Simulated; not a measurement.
An input:

```yaml
crystal:
  lattice:
    - [0.0, 1.9826747602, 1.9826747602]
    - [1.9826747602, 0.0, 1.9826747602]
    - [1.9826747602, 1.9826747602, 0.0]
  atoms:
    - { symbol: Mo, position: [0.0, 0.0, 0.0] }
hamiltonian:
  xc: blyp
  pseudopotentials:
    kind: paw
    paw:
      Mo: "pseudopotentials/Mo.paw"
basis:
  ecutwfc: 420
  fft_grid_basis: typed
kpoints:
  mp_grid: { grid: [14, 14, 14], shift: [0, 0, 0] }
magnetization:
  spin_polarized: false
scf:
  occupations: { method: fermi_dirac, width: 0.1 }
relax:
  max_steps: 60
  f_tol: 0.01
  cell: {}
```

Terminal output

```
Engine: dft, aarch64-unknown-linux-gnu
Pseudopotentials: kind: paw
Pseudopotential: Mo, paw, valence charge 14, recommended cutoff 420 eV (normal) 
Functional definition: BLYP
  parameter beta = 0.0042
  parameter a = 0.04918
  parameter b = 0.132
  parameter c = 0.2533
  parameter d = 0.349
  exchange = b88_x(beta = beta)
  correlation = lyp_c(a = a, b = b, c = c, d = d)
Crystal: 1 atoms, lattice volume = 15.588 Å³
Basis set: ecut = 420 eV, 307 PW (Γ), exchange–correlation on 40×40×40 points (8 copies of the dense FFT grid, shifted against one another)
Bands: 11, of which v1, the nominal top of the filled ones, is band 7 counted from 1 (6 counted from 0)
Symmetry: 48 space group operations
Space group: Fm-3m (ITA 225), of the structure as read, at distance tolerance 2.5e-5 Å
k-points: 104 of 2744
Non-local potential: Mo, projectors of the file, l = 0: 3, l = 1: 2, l = 2: 2, l = 3: 1
PAW form: soft (Blöchl's): semilocal exchange-correlation on the pseudo side does not see the compensation charge
PAW frozen core: Mo, regenerated for the run's functional, and the local potential with it (the file was generated under x = pbe(κ = 0.804, μ = 0.2195149727645171), c = pbe(β = 0.06672455060314922))
PAW one-centre angular grid: Mo, 590 points (default); XC on 64 Gauss nodes
Initial density: superposition of atomic densities (neutral atoms: chi_scale 0, normalization atom), corrected by the library's trained network
Initial wavefunctions: pseudopotential atomic-orbital guess
Functional: x = b88, c = lyp
SCF iter   1: F=—  HF=-4968.668137 eV  |F-HF|=—  |Δ(HF+E_count)|=         —  Δρ=1.64e-2  dr2=4.69e-2  ethr=1.77e-3  ⟨swp⟩=5.0  Hψ=6749  notcnv=0
SCF iter   2: F=—  HF=-4968.652986 eV  |F-HF|=—  |Δ(HF+E_count)|=   1.52e-2  Δρ=3.93e-3  dr2=1.01e-3  ethr=3.35e-4  ⟨swp⟩=3.0  Hψ=2807  notcnv=0  defer=3
SCF iter   3: F=—  HF=-4968.653211 eV  |F-HF|=—  |Δ(HF+E_count)|=   2.26e-4  Δρ=1.78e-3  dr2=2.14e-4  ethr=7.19e-6  ⟨swp⟩=1.0  Hψ=1141  notcnv=0  defer=3
SCF iter   4: F=—  HF=-4968.653304 eV  |F-HF|=—  |Δ(HF+E_count)|=   9.29e-5  Δρ=1.16e-4  dr2=4.96e-7  ethr=1.53e-6  ⟨swp⟩=2.7  Hψ=1635  notcnv=0  defer=3
SCF iter   5: F=—  HF=-4968.653304 eV  |F-HF|=—  |Δ(HF+E_count)|=   1.03e-7  Δρ=1.29e-5  dr2=1.07e-8  ethr=3.54e-9  ⟨swp⟩=2.1  Hψ=1801  notcnv=0  defer=3
...
SCF iter   2: F=-4968.705790 eV  HF=-4968.705790 eV  |F-HF|=6.77e-9  |Δ(HF+E_count)|=   1.32e-7  Δρ=1.23e-5  dr2=9.03e-9  ethr=1.79e-10  ⟨swp⟩=2.1  Hψ=4091  notcnv=0
SCF 5 converged in 2 iterations: F = -4968.705790 eV  dr2 = 9.03e-9
relax step   5: F+E_penalty+E_count = -4968.70578974 eV  Δ(F+E_penalty+E_count) = -3.654e-6 eV  max|allowed force component| = 0.000e0 eV/Å  Δτ_max = 0.0000 Å  P = +0.003 GPa  Ω = 16.670 Å³  energy of the carried Pulay correction = -1.804e-4 eV  (2 SCF iters, dr2 threshold 2.51e-8 eV, accepted)
Initial wavefunctions: pseudopotential atomic-orbital guess (no wavefunctions were taken with the density)
iter 1 solved again at ethr=3.73e-8 eV; its pass at ethr=3.10e-3 eV (dr2=5.22e-6 eV) is discarded
SCF iter   1: F=—  HF=-4968.705956 eV  |F-HF|=—  |Δ(HF+E_count)|=         —  Δρ=2.00e-4  dr2=3.36e-7  ethr=3.73e-8  ⟨swp⟩=3.2  Hψ=10006  notcnv=0
SCF iter   2: F=—  HF=-4968.705987 eV  |F-HF|=—  |Δ(HF+E_count)|=   3.08e-5  Δρ=1.00e-4  dr2=8.41e-8  ethr=2.40e-9  ⟨swp⟩=1.0  Hψ=1144  notcnv=0
SCF iter   3: F=—  HF=-4968.705998 eV  |F-HF|=—  |Δ(HF+E_count)|=   1.04e-5  Δρ=1.09e-6  dr2=1.09e-10  ethr=6.01e-10  ⟨swp⟩=2.1  Hψ=1342  notcnv=0
SCF iter   4: F=—  HF=-4968.705998 eV  |F-HF|=—  |Δ(HF+E_count)|=  1.80e-10  Δρ=4.77e-7  dr2=2.69e-11  ethr=1.00e-12  ⟨swp⟩=5.7  Hψ=4647  notcnv=0
SCF iter   5: F=-4968.705998 eV  HF=-4968.705998 eV  |F-HF|=4.55e-12  |Δ(HF+E_count)|=  4.55e-12  Δρ=9.70e-8  dr2=3.26e-13  ethr=1.00e-12  ⟨swp⟩=5.0  Hψ=4150  notcnv=0
SCF 6 converged in 5 iterations: F = -4968.705998 eV  dr2 = 3.26e-13
relax step   6: F+E_penalty+E_count = -4968.70599768 eV  Δ(F+E_penalty+E_count) = -2.079e-4 eV  max|allowed force component| = 0.000e0 eV/Å  Δτ_max = 0.0000 Å  P = +0.014 GPa  Ω = 16.670 Å³  stress off target by 1.39e-2 GPa  SCF on the basis re-selected at this cell (its energy is not comparable with the rows above)  (5 SCF iters)
basis re-selected at this cell: Δ(F+E_penalty+E_count) = -2.079e-4 eV, ΔP = +0.011 GPa vs the last step (what re-selecting the basis moved, of the pressure what is left beyond the Pulay correction that the steps carried, after the strain that the cell walked since its last selection, with what the two solves' SCF thresholds leave and, on support functions, any second-order correction that the steps lacked; it is no measure of the basis error at this ecutwfc). This SCF's stress stands 1.39e-2 GPa from its target on what of the cell is left free (relax.cell.stress_tol is 5.00e-2 GPa) and its largest allowed force component is 0.00e0 eV/Å (relax.f_tol is 1.00e-2 eV/Å): within both
SCF converged after 5 iterations
Free energy (F): -4968.705998 eV
Harris-Foulkes:  -4968.705998 eV  (|F-HF|=4.55e-12)
Internal energy: -4968.662284 eV  (E = F + TS)
E sigma→0 (E₀):  -4968.684141 eV
Entropy (-TS):   -0.043714 eV (-43.714 meV/atom)
Fermi energy:    19.721779 eV
--- Per-component energies (eV) ---
  E_band       = -66.209046
  E_kinetic    = 440.588026
  E_local      = -836.846843  (includes V_loc(G=0)·N_el)
  E_nonlocal   = 143.671383
  E_hartree    = 276.983680
  E_xc         = -179.702225
  E_vxc        = -223.871393  (∫ρ·V_xc dr)
  E_paw        = -3217.924124  (= ΣΔE_a)
  E_vpaw       = -143.717618  (= ΣTr[D̂ρ^β])
  E_aug_tail   = 0.000029  (compensation charges beyond the density's cutoff)
  E_ewald      = -1595.520660
  E_core_change = 0.088450  (= ΣΔE_core)
  E_smearing   = -0.043714  (= −TS)
  E_closure    = 0.000000  (closes the sum)
  Σ components = -4968.705998   (vs F -4968.705998, Δ=0.00e0)
--- Forces (eV/Å), atoms counted from 1 ---
  atom   1  Mo    -0.00000000     0.00000000     0.00000000
  max |Σ_I F_I| component: 5.55e-32 eV/Å
--- Stress (GPa, compression-positive) ---
        0.013943       0.000000      -0.000000
        0.000000       0.013943       0.000000
       -0.000000      -0.000000       0.013943
  P = ⅓ Tr σ = 0.0139 GPa (0.139 kbar)
--- Relaxed structure (5 steps of the walk, 4 accepted, 1 SCFs on fresh bases) ---
  F+E_penalty+E_count = -4968.70599768 eV   max|allowed force component| = 0.000e0 eV/Å   (the final SCF, on the basis selected at the relaxed cell)
  cell:  # Å, volume = 16.6704 Å³
    - [-3.057223219737354e-34, 2.027550701384152, 2.027550701384152]
    - [2.0275507013841514, -9.044285358389672e-34, 2.027550701384152]
    - [2.0275507013841514, 2.027550701384152, -2.1655331139806256e-34]
  atoms:
    - { symbol: Mo, position: [0.0, 0.0, 0.0] }
```

The BLYP relaxation behind this needed 2.9 s (wall time) on 2 threads of Arm Neoverse V2. The host was shared, so the time is rough. The program was a development build.
